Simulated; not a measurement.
A generator proposed this cell of Si.

```
Si
1.0
     5.92718    0.00000    0.00000
    -2.96359    5.13309    0.00000
     0.00000    0.00000    5.06684
Si
9
Direct
  0.76400 0.28765 0.59769
  0.71235 0.47635 0.26436
  0.52365 0.23600 0.93102
  0.28765 0.76400 0.40231
  0.47635 0.71235 0.73564
  0.23600 0.52365 0.06898
  0.87097 0.00000 0.66667
  0.00000 0.87097 0.33333
  0.12903 0.12903 0.00000
```

These are results of DFT PBE, scalar-relativistic, plane waves, PAW, not measurements. Plane waves to 420 eV, a k mesh through Γ of 3×3×4 on the computed 9-atom cell and Gaussian smearing (0.10 eV); no spin polarisation.

Energies count from the standard state of Si at the same level.

**Question.** How far from equilibrium is it?

**Answer.** The pressure is 32.5 GPa (the mean over three directions, positive in compression), the largest force is 1.29 eV/Å, and the energy is +1.00 eV/atom against the standard state. The shortest distance is 2.12 Å.

**Question.** How much does it gain on relaxing, and where does it end?

**Answer.** Relaxing gains about 0.51 eV/atom (the start's value is from the coarse mesh, so the gain is rough) in 17 ionic steps and ends at +0.49 eV/atom on the finer mesh. The symmetry stays P3_221 (No. 154). The volume per atom grows by 22.4 %, from 17.1 to 21.0 Å³. The shortest distance goes from 2.12 Å (Si–Si) to 2.31 Å (Si–Si). Conventional cell: a = 6.167 Å, c = 5.730 Å. Si on a site of symmetry 1 is surrounded by 3 Si at 2.31–2.32 Å; Si on a site of symmetry 2 is surrounded by 4 Si at 2.31–2.40 Å.

The last run used a 6×6×8 mesh (in the run's order of axes) for its 9-atom cell and Gaussian smearing of 0.10 eV. The relaxation can't lower the symmetry of the start. Symmetry constrained the relaxation, so the result can be a saddle point. Another cell of Si relaxed alike, in Pccm, lies 248 meV/atom lower, so this cell isn't the stable form at this level.

Wall times, where recorded: PBE single point (9 atoms), 4 s; PBE cell relaxation (3 runs, 6 to 9 atoms), 61 to 90 s each. They ran on one thread of Arm Neoverse V1. Launch command: `dft run input.yaml --threads 1 --pin off --max-ram 2560MiB --backend cpu --events-out ev --progress --plain --runs-dir out`. The times give a sense of scale, and aren't a controlled comparison. The hosts were shared, so the times are rough. The program was a development build.
